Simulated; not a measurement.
# rocksalt-structured LaSe

The computed numbers are results of HSE06, scalar-relativistic (no spin polarisation) in a plane-wave PAW code at 420 eV, 6×6×6 k-mesh, Gaussian smearing of 0.05 eV; PAW files: the program's generated set soft_2.

```
La Se
1.0
     0.00000    3.03707    3.03707
     3.03707    0.00000    3.03707
     3.03707    3.03707    0.00000
La Se
1 1
Direct
  0.50000 0.50000 0.50000
  0.00000 0.00000 0.00000
```

The start was a prototype's sites filled with these elements; the Crystallography Open Database holds the compound in this structure.

The volume is at zero pressure for this level.

The cell has space group Fm-3m (read at 0.01 Å). In it the stress is 0.00, 0.00, 0.00, 0.00, 0.00, 0.00 GPa and the largest force component 0.000 eV/Å. Each change below starts from this cell, without further relaxation. Stress is in GPa, positive in compression, in the order xx, yy, zz, yz, xz, xy; energies are counted from the cell above and are free energies with the smearing's entropy, which match forces and stress in a metal.

Problem. One atom was moved along a Cartesian axis, and these forces appeared. Which atom, and about how far?
```tsv
atom	Fx (eV/Å)	Fy	Fz
La1	0.000	0.000	0.130
Se2	0.000	0.000	-0.130
```

Solution. Atom 2 (Se) is moved by 0.02 Å along z; the energy changes by 1.3 meV per cell. Moving the other atom the opposite way is the same thing.

Problem. A single strain component, atoms carried along, gave the stress -0.39, -0.39, -3.25, 0.00, 0.00, 0.00. Which component, and about how large?

Solution. An engineering strain of 2 % in zz; the energy changes by 12.0 meV per cell.

These numbers lack spin–orbit coupling. The cell is a metal with an odd number of electrons, and spin polarisation wasn't tried. Pressures of hybrids are less tightly converged. For a metal under a hybrid functional this mesh is coarse.

Time and hardware: 3 timed runs behind this (HSE06 single point; inputs of 2 atoms) took 23 s to 1.7 min of wall time each, on 4 threads of Intel Xeon Platinum 8488C (Sapphire Rapids). Launch command: `dft run input.yaml --threads 4 --pin off --max-ram 8192MiB --backend cpu --events-out ev --progress --plain --runs-dir out`. The hosts were shared, so the times are rough. The program was a development build.
